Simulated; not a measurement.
Theory: DFT PBE, scalar-relativistic, plane waves, PAW. Settings: cutoff 420 eV, Γ-centred meshes spaced at most about 0.3 Å⁻¹, and about 0.25 Å⁻¹ or finer for metals (2π included), Gaussian smearing. No spin polarisation.

These are static total energies at zero pressure.

Two forms of Sn2HgBN3 were relaxed alike.

1.

```
Sn B Hg N
1.0
     3.32412    0.00000    0.00000
     0.00000    3.32712    4.60579
     0.00000   -3.32712    4.60579
Sn B Hg N
2 1 1 3
Direct
  0.50000 0.92397 0.43444
  0.50000 0.43444 0.92397
  0.00000 0.93301 0.93301
  0.00000 0.40015 0.40015
  0.00000 0.77148 0.77148
  0.00000 0.20800 0.82894
  0.00000 0.82894 0.20800
```

2.

```
Sn B Hg N
1.0
     5.39281    0.00000    0.00000
    -2.69640    4.67031    0.00000
     0.00000    0.00000    7.91356
Sn B Hg N
2 1 1 3
Direct
  0.33333 0.66667 0.47608
  0.66667 0.33333 0.47608
  0.00000 0.00000 0.38833
  0.00000 0.00000 0.91546
  0.27174 0.00000 0.38491
  0.00000 0.27174 0.38491
  0.72826 0.72826 0.38491
```

Task: Which is lower in energy, and by how much?

Result: Cell 2 is lower, by 53 meV/atom. Cell 1 has space group Amm2 (No. 38), 14.6 Å³/atom and no gap on its mesh; cell 2 has space group P31m (No. 157), 28.5 Å³/atom and no gap. The shortest distance is 1.49 Å (B–N) in cell 1 and 1.47 Å (B–N) in cell 2. Even the lower one lies +0.21 eV/atom against the reference forms of the elements (uncorrected), so neither is stable at this level. In cell 1, Sn has 2 N at 2.27 Å and 2 N at 2.48 Å; B has 3 N at 1.49 Å; Hg is surrounded by 2 N at 2.34 Å; N on a site of symmetry mm2 is surrounded by 1 B at 1.49 Å and 4 Sn at 2.48 Å; 1 more site not described. In cell 2, Sn is surrounded by 3 N at 2.11 Å, 3 Sn at 3.11 Å, 3 B at 3.19 Å, 3 N at 3.52 Å, 3 N at 4.50 Å and 3 Hg at 4.67 Å; B is surrounded by 3 N at 1.47 Å, 6 Sn at 3.19 Å, 1 Hg at 3.74 Å, 3 N at 3.93 Å and 1 Hg at 4.17 Å; Hg is surrounded by 1 B at 3.74 Å, 3 N at 3.99 Å, 1 B at 4.17 Å, 3 N at 4.45 Å and 6 Sn at 4.67 Å (long contacts); around N lie 1 B at 1.47 Å, 2 Sn at 2.11 Å, 2 N at 2.54 Å, 4 N at 3.44 Å, 2 Sn at 3.52 Å, 1 B at 3.93 Å, 1 Hg at 3.99 Å and 1 Hg at 4.45 Å. Both come from invented guesses. The lowest form computed isn't among them: it has space group C2 (No. 5), 24.4 Å³/atom and lies 291 meV/atom below the best shown.

No dispersion correction is applied, so the spacing and binding between layers, chains or molecules are poorly described (P31m), and this can change margins and order among such cells. Spin–orbit coupling, which can matter for Hg, is left out. Cells relaxed within their symmetry can be saddle points. Some types were kept out of the candidates beforehand, so the set may lack a known form.
